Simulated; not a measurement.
Computed with an electronic-structure code, DFT PBE, scalar-relativistic, plane waves, PAW. Settings: cutoff 420 eV, Γ-centred meshes spaced at most about 0.3 Å⁻¹, and about 0.25 Å⁻¹ or finer for metals (2π included), Gaussian smearing. No spin polarisation.

Each guess is relaxed in cell and atoms at zero pressure, on a coarse mesh first where it starts far from rest and then on a converged one. The steps can't lower the symmetry of the start, but it can rise. Energies are static (0 K, no zero-point motion).

Two unrelaxed guesses for TaGe₃Pd₂:

A.

```xyz
6
Lattice="5.9463 0.0000 0.0000 -2.9731 5.1496 0.0000 0.0000 0.0000 3.2826" Properties=species:S:1:pos:R:3 pbc="T T T"
Ta    0.0000    0.0000    0.0000
Ge    2.9731    0.0000    1.6413
Ge    1.4866    2.5748    1.6413
Ge   -1.4866    2.5748    1.6413
Pd    0.0000    3.4331    0.0000
Pd    2.9732    1.7165    0.0000
```

B.

```xyz
6
Lattice="3.1692 0.0000 0.0000 0.0000 3.1692 0.0000 0.0000 0.0000 9.7138" Properties=species:S:1:pos:R:3 pbc="T T T"
Ta    0.0000    0.0000    0.0000
Ge    1.5846    1.5846    1.7653
Ge    1.5846    1.5846    4.8569
Ge    1.5846    1.5846    7.9485
Pd    0.0000    0.0000    3.2957
Pd    0.0000    0.0000    6.4181
```

Question: Which guess leads to the lower structure, and by how much?

Answer: B ends lower, by 0.45 eV/atom. A: P6/mmm at 16.8 Å³/atom → P6/mmm at 17.5 Å³/atom; B: P4/mmm at 16.3 Å³/atom → P4/mmm at 16.2 Å³/atom. Counting Ge atoms around Pd and Ta (those within 1.25 times the shortest such distance or 1.15 times the sum of covalent radii, 1.27 where that leaves under three), the end of A has Ta 12, Pd 6 and the end of B has Ta 8, Pd 8. End of A. Conventional cell: a = 5.362 Å, c = 4.228 Å. Ta has 6 Pd at 3.10 Å and 12 Ge at 3.41 Å; Ge is surrounded by 4 Pd at 2.62 Å, 4 Ge at 2.68 Å and 4 Ta at 3.41 Å; Pd has 6 Ge at 2.62 Å, 3 Pd at 3.10 Å and 3 Ta at 3.10 Å. End of B. Conventional cell: a = 3.263 Å, c = 9.126 Å. Ta is surrounded by 8 Ge at 2.75 Å, 2 Pd at 3.08 Å and 4 Ta at 3.26 Å; around Ge on a site of symmetry 4mm lie 4 Ta at 2.75 Å, 4 Pd at 2.80 Å, 2 Ge at 2.98–3.07 Å and 4 Ge at 3.26 Å; Pd has 8 Ge at 2.74–2.80 Å, 1 Pd at 2.97 Å, 1 Ta at 3.08 Å and 4 Pd at 3.26 Å; 1 more site not described.

Ends held by symmetry can be saddle points. These runs have no spin–orbit coupling, which can matter for Ta.
